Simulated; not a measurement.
# Equation of state of rhenium, fcc

Level of theory: DFT, RPBE, plane waves (420 eV) with PAW, scalar-relativistic. The PAW files were generated under PBE, with cores re-solved for the functional.

The cell is scaled uniformly from the relaxed one, with fractional coordinates and shape fixed. Energies are extrapolated to zero smearing, pressures are those at the given smearing. Magnetic state: spin not included.

```json
{"V (Å³/atom)": "13.347", "E − E₀ (meV/atom)": "300.4", "P (GPa)": "59.50"}
{"V (Å³/atom)": "13.954", "E − E₀ (meV/atom)": "123.0", "P (GPa)": "35.27"}
{"V (Å³/atom)": "14.561", "E − E₀ (meV/atom)": "28.2", "P (GPa)": "15.75"}
{"V (Å³/atom)": "15.167", "E − E₀ (meV/atom)": "-0.1", "P (GPa)": "0.04"}
{"V (Å³/atom)": "15.774", "E − E₀ (meV/atom)": "25.1", "P (GPa)": "-12.57"}
{"V (Å³/atom)": "16.381", "E − E₀ (meV/atom)": "93.2", "P (GPa)": "-22.65"}
{"V (Å³/atom)": "16.987", "E − E₀ (meV/atom)": "195.5", "P (GPa)": "-30.67"}
```

(1) Fit a third-order Birch-Murnaghan equation.

Answers

(1) V₀ = 15.16 Å³/atom, B₀ = 351 GPa, B₀′ = 4.5.

Timing: 7 timed runs behind this (RPBE equation of state) took 0.36 to 0.5 s of wall time each (median 0.39 s), on 2 threads of AMD EPYC 9R45 (Zen 5). The hosts were shared, so the times are rough. The program was a development build.
